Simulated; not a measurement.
The calculation used an electronic-structure code, DFT PBE, scalar-relativistic, plane waves, PAW. All cells share a 420 eV cutoff and Γ-centred k meshes spaced about 0.3 Å⁻¹ or finer (0.25 for metals, 2π included). No spin polarisation.

This relaxed Sc3B2N cell comes from a structure search over trial cells.

```cif
data_structure
_symmetry_space_group_name_H-M 'P 1'
_symmetry_Int_Tables_number 1
_cell_length_a 3.1811
_cell_length_b 3.1811
_cell_length_c 8.9779
_cell_angle_alpha 90.000
_cell_angle_beta 90.000
_cell_angle_gamma 120.000
_cell_volume 78.68
loop_
_atom_site_label
_atom_site_type_symbol
_atom_site_fract_x
_atom_site_fract_y
_atom_site_fract_z
_atom_site_occupancy
Sc1 Sc 0.33333 0.66667 0.38807 1
Sc2 Sc 0.66667 0.33333 0.66715 1
Sc3 Sc 0.33333 0.66667 0.00158 1
B1 B 0.66667 0.33333 0.19020 1
B2 B 0.00000 0.00000 0.18635 1
N1 N 0.00000 0.00000 0.53866 1
```

Task: Is this structure dynamically stable?

Result: As far as tested, yes. The phonons on a 3×3×1 q mesh of the computed 6-atom cell show no imaginary mode. (Phonon run: 12×12×4 k mesh, Gaussian smearing of 0.10 eV.) After random moves of the atoms it relaxes back. The optical modes at Γ run from 130 to 771 cm⁻¹. Sc on its first site has 3 N at 2.28 Å, 6 B at 2.56–2.58 Å and 9 Sc at 3.11–3.18 Å; Sc on its second site has 3 N at 2.17 Å and 9 Sc at 3.11–3.18 Å; B on its first site is surrounded by 3 B at 1.84 Å and 6 Sc at 2.50–2.56 Å; N has 6 Sc at 2.17–2.28 Å; 2 more sites not described.

Phonons of metals hang on the k mesh and the smearing.

Wall time of the runs, where recorded: PBE cell relaxation (6 atoms), 2 min on one thread; PBE phonon run, 16 min on 3 threads. They ran on Intel Xeon Platinum 8259CL (Skylake/Cascade Lake). Launch command of the longer: `dft run input.yaml --threads 3 --pin off --max-ram 7680MiB --backend cpu --events-out ev --progress --plain --runs-dir out`. The times give a sense of scale, and aren't a controlled comparison. The hosts were shared, so the times are rough. The program was a development build.
